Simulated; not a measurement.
The calculation used DFT PBE, scalar-relativistic, plane waves, PAW. Settings: cutoff 420 eV, Γ-centred meshes spaced at most about 0.3 Å⁻¹, and about 0.25 Å⁻¹ or finer for metals (2π included), Gaussian smearing. Collinear spin in cells that started with moments and kept them past the coarse steps, no spin elsewhere.

Temperature and zero-point effects are left out. All come from trial cells, and lower structures may exist.

Question: These unrelaxed guesses for Na₂C₃ are each relaxed within their symmetry. Order them by the energy at which they end, lowest first.
1.

```
Na C
1.0
     2.94823   -1.70507    0.00000
     2.94823    1.70507    0.00000
    -0.03527    0.00000    7.92731
Na C
2 3
Direct
  0.00038 0.00038 0.66725
  0.00035 0.00035 0.27967
  0.33261 0.33261 0.13869
  0.66682 0.66682 0.82567
  0.66883 0.66883 0.46373
```

2.

```
Na C
1.0
     2.54619   -2.47715    0.00000
     2.54619    2.47715    0.00000
    -1.29347    0.00000    5.09479
Na C
2 3
Direct
  0.19130 0.19130 0.79890
  0.80870 0.80870 0.20110
  0.70110 0.70110 0.73850
  0.29890 0.29890 0.26150
  0.50000 0.50000 0.50000
```

3.

```
Na C
1.0
     2.87852   -1.66288    0.00000
     2.87852    1.66288    0.00000
    -0.02376    0.00000    8.24826
Na C
2 3
Direct
  0.66685 0.66685 0.31037
  0.33315 0.33315 0.68963
  0.00000 0.00000 0.50000
  0.66820 0.66820 0.82365
  0.33180 0.33180 0.17635
```

Answer: 2 (ends in C2/m, 0 meV/atom), 3 (ends in C2/m, 10 meV/atom), 1 (ends in P-6m2, 0.50 eV/atom). Even the lowest end lies +0.71 eV/atom against the elements.

For metals, differences of a few meV/atom aren't resolved. A magnetic state wasn't ruled out in cells without spin, among them P-6m2. The magnetic state reached may not be the lowest. Cells relaxed within their symmetry can be saddle points. Some structure types and database cells were kept out of the candidates from the start, so a known form may be missing.

Time and hardware: 3 of the runs behind this (PBE cell relaxation; inputs of 5 atoms) took 1.7 to 5.1 min of wall time each, on one thread of Intel Xeon at 2.5 GHz (Skylake/Cascade Lake). Launch command: `dft run input.yaml --threads 1 --pin off --max-ram 2560MiB --backend cpu --events-out ev --progress --plain --runs-dir out`. The hosts were shared with other jobs. The program was a development build.
